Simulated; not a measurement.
# BiTeI: the cost of one run

Program: an electronic-structure code. Level of theory: DFT PBEsol, scalar-relativistic, plane waves, PAW. These are calculated values, not measurements.

### Step 1. The starting structure

The structure is trigonal, space group P3m1 (No. 156). The conventional cell has a = 4.396 Å, b = 4.396 Å, c = 7.223 Å, α = 90.00°, β = 90.00°, γ = 120.00°. Bi (site symmetry 3m) has 3 Te at 3.05 Å and 3 I at 3.29 Å as nearest neighbours. Around Te (site symmetry 3m) lie 3 Bi at 3.05 Å. Around I (site symmetry 3m) lie 3 Bi at 3.29 Å.

Structure file:

```cif
data_structure
_symmetry_space_group_name_H-M 'P 1'
_symmetry_Int_Tables_number 1
_cell_length_a 4.3957
_cell_length_b 4.3957
_cell_length_c 7.2227
_cell_angle_alpha 90.000
_cell_angle_beta 90.000
_cell_angle_gamma 120.000
_cell_volume 120.86
loop_
_atom_site_label
_atom_site_type_symbol
_atom_site_fract_x
_atom_site_fract_y
_atom_site_fract_z
_atom_site_occupancy
Bi1 Bi 0.00000 0.00000 0.92134 1
Te1 Te 0.66667 0.33333 0.68688 1
I1 I 0.33333 0.66667 0.21109 1
```

Source of the structure: the Materials Project (structure only).

(A quick probe on a coarse mesh, which set the mesh and smearing, is not shown.)

### Step 3. The relaxation

File input.yaml:

```yaml
crystal:
  lattice:
    - [4.3956872641, 0.0, 0.0]
    - [-2.1978436321, 3.8067768378, 0.0]
    - [0.0, 0.0, 7.22271835]
  atoms:
    - { symbol: Bi, position: [0.0, 0.0, 0.92133509] }
    - { symbol: Te, position: [0.66666667, 0.33333333, 0.68687904] }
    - { symbol: I, position: [0.33333333, 0.66666667, 0.21108586] }
basis:
  ecutwfc: 420
kpoints:
  mp_grid: { grid: [9, 9, 4] }
hamiltonian:
  xc: pbesol
scf:
  occupations: { method: gaussian, width: 0.02 }
output:
  forces: true
  stress: true
  eigenvalues: true
relax:
  adjacent_minimum: "off"
  f_tol: 0.005
  max_steps: 80
  cell: { stress_tol: 0.05 }
```

On the command line:

```sh
$ dft run input.yaml --threads 1 --pin off --max-ram 2560MiB --backend cpu --events-out ev --progress --plain --runs-dir out
```

**Question.** How long does this run take on 1 thread of Intel Xeon 6975P-C (Granite Rapids), shared host, and how much memory does it need?

About 45 s, with a peak of 0.49 GiB.
